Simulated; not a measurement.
## Equation of state of platinum, hcp

These are results of DFT, PBEsol, plane waves (420 eV) with PAW, scalar-relativistic, not measurements. (PAW data from PBE, frozen cores regenerated.)

The cell is scaled uniformly from the relaxed one, with fractional coordinates and shape fixed. Energies are extrapolated to zero smearing, pressures are those at the given smearing. Magnetic state: spin not included.

```csv
V (Å³/atom),E − E₀ (meV/atom),P (GPa)
13.330,247.0,50.53
13.936,99.2,29.37
14.542,22.1,12.91
15.148,0.0,0.11
15.754,20.6,-9.81
16.360,74.3,-17.47
16.965,153.4,-23.32
```

Task: Fit a third-order Birch-Murnaghan equation.

Result: V₀ = 15.13 Å³/atom, B₀ = 282 GPa, B₀′ = 5.3.

Time and hardware: 7 timed runs behind this (PBEsol equation of state) needed 1.7 to 3.1 s of wall time each (median 2.1 s), on 2 threads of Arm Neoverse V1. Shared hosts; development build.
